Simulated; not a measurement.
# NiS2: how the settings move a single-point run, part 2 of 2

Question: which choices in the input matter for NiS2? The cell is built on a prototype (3R-MoS2 type) and needn't be the phase found in nature.

Reference level DFT, HSE06, plane waves, PAW. The steps go on from the part before.

### Step 5. Variant: xc cam_b3lyp

File input.yaml:

```yaml
crystal:
  lattice:
    - [1.7255317181, 0.996236202, 4.9172995063]
    - [-1.7255317181, 0.996236202, 4.9172995063]
    - [0.0, -1.9924724039, 4.9172995063]
  atoms:
    - { symbol: Ni, position: [-3.1406e-05, -3.1406e-05, -3.1406e-05] }
    - { symbol: S, position: [0.4072587151, 0.4072587151, 0.4072587151] }
    - { symbol: S, position: [0.2594393576, 0.2594393576, 0.2594393576] }
kpoints:
  mp_grid: { grid: [4, 4, 4] }
hamiltonian:
  xc: cam_b3lyp
scf:
  occupations: { method: fermi_dirac, width: 0.02 }
  n_extra_bands: 4
output:
  forces: true
  stress: true
  eigenvalues: true
```

Run with:

```console
$ dft run input.yaml --threads 4 --pin off --max-ram 3686MiB --backend cpu --events-out ev --progress --plain --runs-dir out
```

The log of the run, shortened:

```text
Warning: output.stress: scf.convergence.dr2_threshold = 1e-7 eV (the SCF's general default) is looser than the 3e-10 eV advised for a printed stress (1e-10 eV for each atom of the cell: 3). What an SCF threshold leaves in a stress goes as its square root, and in the free energy as the [...]
Warning: output.stress: scf.exx.energy_threshold = 1e-6 eV is looser than the 3e-8 eV advised for a stress under a hybrid functional (1e-8 eV for each atom of the cell: 3). Every SCF of the exchange loop can meet its threshold on dr2 while the loop round them stops early: no threshold on [...]
Warning: RAYON_NUM_THREADS=4 ignored (pool sized by the plan → 4); use --threads N
[...]
scf.n_extra_bands = 4 over 15 filled bands (N_el = 30.0): the run solves 19 bands
[...]
Pseudopotentials: kind: paw
Pseudopotential: Ni, paw, valence charge 18, recommended cutoff 420 eV (normal), Ni.paw
Pseudopotential: S, paw, valence charge 6, recommended cutoff 420 eV (normal), S.paw
Functional definition: CAM-B3LYP
[...]
Crystal: 3 atoms, lattice volume = 50.718 Å³
[...]
hybrid outer 5: dexx = +5.628e-9 eV, tail = 6.40e-10 eV, Δε = 1.34e-4 eV (about 1.91e-5 eV left of the loop's levels), ΔF = 3.83e-4 eV/Å (tail 1.38e-4)
hybrid SCF converged: 5 outer / 46 inner (+12 warm-up), last move |dexx| = 5.63e-9 eV, tail = 6.40e-10 eV
Stability not checked: this state was not tested for a lower state beside it, because the functional holds exact exchange (a hybrid, or Hartree-Fock), whose exchange loop this test does not read (fock_operator; see scf.lower_state_search)
Free energy (F): -7660.187902 eV
Frozen-core exchange: fock
[...]
E sigma→0 (E₀):  -7660.187199 eV
Entropy (-TS):   -0.001406 eV (-0.469 meV/atom)
Fermi energy:    10.430201 eV
[...]
--- Forces (eV/Å), atoms counted from 1 ---
  atom   1  Ni    -0.00000000     0.00000000     0.00190412
  atom   2  S      0.00000000    -0.00000000    -0.53971619
  atom   3  S     -0.00000000     0.00000000     0.53780768
[...]
--- Stress (GPa, compression-positive) ---
        2.598759      -0.000000       0.000000
       -0.000000       2.598759      -0.000000
        0.000000      -0.000000       0.034418
  P = ⅓ Tr σ = 1.7440 GPa (17.440 kbar)
--- Band table (eV; the first three rows and the last of 13) ---
  k-point 0: bands = ["-101.1630", "-60.8458", "-60.2201", "-60.2201", "-11.7776", "-6.6073", "-1.1648", "1.2524", "1.2524", "3.4966", "3.4966", "4.1832", "7.3243", "7.3243", "9.3017", "9.3017", "13.3867", "14.6091", "18.6607"]
[...]
```

Wall time 30 s (4 threads of Arm Neoverse N1, shared host); peak memory 0.8 GiB.

A change of functional puts the total energy on another scale; the pressure goes from 0.2 to 1.7 GPa and the largest force goes from 0.50 to 0.54 eV/Å. At this fixed cell a higher pressure means that this functional prefers a larger volume than the reference. Cost: 58 SCF cycles against 31, 30 s against 21 s.

### Step 6. Changed: exchange pbe, correlation pbe, coeff 1.0, omega 0.2078

File input.yaml:

```yaml
crystal:
  lattice:
    - [1.7255317181, 0.996236202, 4.9172995063]
    - [-1.7255317181, 0.996236202, 4.9172995063]
    - [0.0, -1.9924724039, 4.9172995063]
  atoms:
    - { symbol: Ni, position: [-3.1406e-05, -3.1406e-05, -3.1406e-05] }
    - { symbol: S, position: [0.4072587151, 0.4072587151, 0.4072587151] }
    - { symbol: S, position: [0.2594393576, 0.2594393576, 0.2594393576] }
kpoints:
  mp_grid: { grid: [4, 4, 4] }
hamiltonian:
  xc:
    exchange: pbe
    correlation: pbe
    exx: { coeff: 1.0, omega: 0.2078 }
scf:
  occupations: { method: fermi_dirac, width: 0.02 }
  n_extra_bands: 4
output:
  forces: true
  stress: true
  eigenvalues: true
```

Run with:

```console
$ dft run input.yaml --threads 4 --pin off --max-ram 3686MiB --backend cpu --events-out ev --progress --plain --runs-dir out
```

The log of the run, shortened:

```text
Warning: output.stress: scf.convergence.dr2_threshold = 1e-7 eV (the SCF's general default) is looser than the 3e-10 eV advised for a printed stress (1e-10 eV for each atom of the cell: 3). What an SCF threshold leaves in a stress goes as its square root, and in the free energy as the [...]
Warning: output.stress: scf.exx.energy_threshold = 1e-6 eV is looser than the 3e-8 eV advised for a stress under a hybrid functional (1e-8 eV for each atom of the cell: 3). Every SCF of the exchange loop can meet its threshold on dr2 while the loop round them stops early: no threshold on [...]
Warning: RAYON_NUM_THREADS=4 ignored (pool sized by the plan → 4); use --threads N
[...]
scf.n_extra_bands = 4 over 15 filled bands (N_el = 30.0): the run solves 19 bands
[...]
[... 3 set-up lines as earlier in the session ...]
Functional definition: unnamed
[...]
Crystal: 3 atoms, lattice volume = 50.718 Å³
[...]
hybrid outer 8: dexx = +1.277e-6 eV, tail = 1.64e-8 eV, Δε = 1.27e-3 eV (about 2.54e-4 eV left of the loop's levels), ΔF = 1.96e-3 eV/Å (tail 8.09e-4)
hybrid SCF converged: 8 outer / 70 inner (+13 warm-up), last move |dexx| = 1.28e-6 eV, tail = 1.64e-8 eV
Stability not checked: this state was not tested for a lower state beside it, because the functional holds exact exchange (a hybrid, or Hartree-Fock), whose exchange loop this test does not read (fock_operator; see scf.lower_state_search)
Free energy (F): -7641.260833 eV
Frozen-core exchange: fock
[...]
E sigma→0 (E₀):  -7641.260130 eV
Entropy (-TS):   -0.001406 eV (-0.469 meV/atom)
Fermi energy:    9.919969 eV
[...]
--- Forces (eV/Å), atoms counted from 1 ---
  atom   1  Ni     0.00000000     0.00000000     0.01407147
  atom   2  S      0.00000000    -0.00000000    -1.68817039
  atom   3  S     -0.00000000     0.00000000     1.67400162
[...]
--- Stress (GPa, compression-positive) ---
       -8.078158      -0.000000       0.000000
       -0.000000      -8.078158      -0.000000
        0.000000      -0.000000      -9.792012
  P = ⅓ Tr σ = -8.6494 GPa (-86.494 kbar)
--- Band table (eV; the first three rows and the last of 13) ---
  k-point 0: bands = ["-119.3106", "-73.4752", "-73.2603", "-73.2603", "-16.0216", "-9.7697", "-3.8409", "-2.5468", "-2.5468", "0.1767", "2.4163", "2.4163", "5.4436", "5.4436", "9.6313", "9.6313", "12.8628", "14.4221", "18.6794"]
[...]
```

It took 38 s on 4 threads of Arm Neoverse N1, shared host; peak memory 0.75 GiB.

Total energies don't compare across a change of functional; the pressure goes from 0.2 to -8.6 GPa and the largest force goes from 0.50 to 1.69 eV/Å. At this fixed cell a lower pressure means that this functional prefers a smaller volume than the reference. Cost: 83 SCF cycles against 31, 38 s against 21 s.

### Step 7. Variant: mp_grid.shift [0, 0, 0.5]

File input.yaml:

```yaml
crystal:
  lattice:
    - [1.7255317181, 0.996236202, 4.9172995063]
    - [-1.7255317181, 0.996236202, 4.9172995063]
    - [0.0, -1.9924724039, 4.9172995063]
  atoms:
    - { symbol: Ni, position: [-3.1406e-05, -3.1406e-05, -3.1406e-05] }
    - { symbol: S, position: [0.4072587151, 0.4072587151, 0.4072587151] }
    - { symbol: S, position: [0.2594393576, 0.2594393576, 0.2594393576] }
kpoints:
  mp_grid: { grid: [4, 4, 4], shift: [0, 0, 0.5] }
hamiltonian:
  xc: hse06
scf:
  occupations: { method: fermi_dirac, width: 0.02 }
  n_extra_bands: 4
output:
  forces: true
  stress: true
  eigenvalues: true
```

Run with:

```console
$ dft run input.yaml --threads 4 --pin off --max-ram 3686MiB --backend cpu --events-out ev --progress --plain --runs-dir out
```

The log of the run, shortened:

```text
Warning: crystal.symmetry: narrowed to the stabiliser of the k-point mesh — unitary ops 6 → 2; excluded 4 operations that carry a point of the 4×4×4 mesh (shift [0, 0, 0.5]) off the mesh (the run samples exactly the mesh kpoints.mp_grid names, as under crystal.symmetry.detect: false, and [...]
Warning: output.stress: scf.convergence.dr2_threshold = 1e-7 eV (the SCF's general default) is looser than the 3e-10 eV advised for a printed stress (1e-10 eV for each atom of the cell: 3). What an SCF threshold leaves in a stress goes as its square root, and in the free energy as the [...]
Warning: output.stress: scf.exx.energy_threshold = 1e-6 eV is looser than the 3e-8 eV advised for a stress under a hybrid functional (1e-8 eV for each atom of the cell: 3). Every SCF of the exchange loop can meet its threshold on dr2 while the loop round them stops early: no threshold on [...]
Warning: RAYON_NUM_THREADS=4 ignored (pool sized by the plan → 4); use --threads N
[...]
scf.n_extra_bands = 4 over 15 filled bands (N_el = 30.0): the run solves 19 bands
[...]
[... 4 set-up lines as earlier in the session ...]
[...]
SCF iter   4: F=-7642.993859 eV  HF=-7642.993859 eV  |F-HF|=8.00e-10  |Δ(HF+E_count)|=  3.43e-10  Δρ=1.37e-6  dr2=8.78e-10  ethr=4.83e-12  ⟨swp⟩=2.1  Hψ=689  notcnv=0  defer=2
[...]
hybrid outer 3: dexx = +2.822e-9 eV, tail = 2.03e-9 eV, Δε = 1.53e-4 eV (about 4.62e-5 eV left of the loop's levels), ΔF = 1.26e-4 eV/Å (tail 1.62e-4)
hybrid SCF converged: 3 outer / 19 inner (+12 warm-up), last move |dexx| = 2.82e-9 eV, tail = 2.03e-9 eV
Stability not checked: this state was not tested for a lower state beside it, because the functional holds exact exchange (a hybrid, or Hartree-Fock), whose exchange loop this test does not read (fock_operator; see scf.lower_state_search)
Free energy (F): -7642.993859 eV
Frozen-core exchange: fock
[...]
E sigma→0 (E₀):  -7642.993857 eV
Entropy (-TS):   -0.000003 eV (-0.001 meV/atom)
Fermi energy:    9.321526 eV
[...]
--- Forces (eV/Å), atoms counted from 1 ---
  atom   1  Ni     0.00000000    -0.15967021     0.01062572
  atom   2  S      0.00000000     0.07278168    -0.47816531
  atom   3  S     -0.00000000     0.08689167     0.46753002
[...]
--- Stress (GPa, compression-positive) ---
        0.180340      -0.000000       0.000000
       -0.000000       1.139783       0.174508
        0.000000       0.174508      -1.143659
  P = ⅓ Tr σ = 0.0588 GPa (0.588 kbar)
--- Band table (eV; the first three rows and the last of 20) ---
  k-point 0: bands = ["-100.4002", "-59.6118", "-59.0328", "-59.0008", "-9.5958", "-4.6281", "0.7365", "2.6695", "3.0089", "4.9606", "4.9892", "5.8147", "7.9049", "8.3446", "8.8339", "9.7940", "12.2555", "13.7095", "16.5445"]
[...]
```

Wall time 27 s (4 threads of Arm Neoverse N1, shared host); peak memory 0.81 GiB.

Changing the k-point mesh moves the energy by -6.1 meV/atom, and a gap of 0.36 eV opens on the mesh. Sampling errors of the energy have no fixed sign. A gap read on a mesh depends on which points the mesh holds, and a coarse mesh shifts the density too.

### Step 8. Comparison

This closing draws on all 2 parts.

```
                                                      run     ending   energy change  pressure (GPa)  gap (eV)  force (eV/Å)  cycles  time
                                                reference  converged               0             0.2      0.00          0.50      31  21 s
                                      1: ecutfock_ratio 2  converged               -             0.2      0.00          0.50      31  19 s
                                            2: xc lc_wpbe  converged  not comparable            -5.2      0.00          1.18      59  31 s
                                          3: xc cam_b3lyp  converged  not comparable             1.7      0.00          0.54      58  30 s
4: exchange pbe, correlation pbe, coeff 1.0, omega 0.2078  converged  not comparable            -8.6      0.00          1.69      83  38 s
                             5: mp_grid.shift [0, 0, 0.5]  converged   -6.1 meV/atom             0.1      0.36          0.48      31  27 s
```

Residual by cycle in the longest SCF loop of each run; runs are numbered as in the table. The quantity is the density residual dr2, in eV.

```
cycle  reference    run 1    run 2    run 3    run 4    run 5
    1      0.278    0.278   2.9e-4   1.2e-4    0.279    0.205
    3     0.0204   0.0204   1.5e-4   1.0e-4   0.0284   0.0484
    4    0.00128  0.00128   1.5e-4   1.0e-4  0.00145   0.0013
    6     3.6e-5   3.6e-5   1.1e-5   8.6e-6   1.7e-5   4.9e-5
    8     3.4e-6   3.4e-6   1.1e-5   7.5e-6   9.5e-7   1.2e-5
    9     4.9e-7   4.9e-7   3.3e-6   7.8e-6   2.5e-7   3.2e-7
   11     2.6e-8   2.6e-8   2.4e-6   1.5e-6   1.6e-8   1.1e-8
   12     1.1e-9   1.1e-9   1.3e-6   1.7e-6  9.7e-10  3.8e-10
   14          -        -   3.1e-6   5.0e-7        -        -
   16          -        -   2.7e-9   2.3e-9        -        -
   17          -        -  9.8e-10  3.4e-10        -        -
   19          -        -  5.2e-11        -        -        -
```

**Reading.** «mp_grid.shift [0, 0, 0.5]» moves the energy by -6.1 meV/atom. The reference leaves spin out although Ni can carry a moment, so its state need not be the lowest.
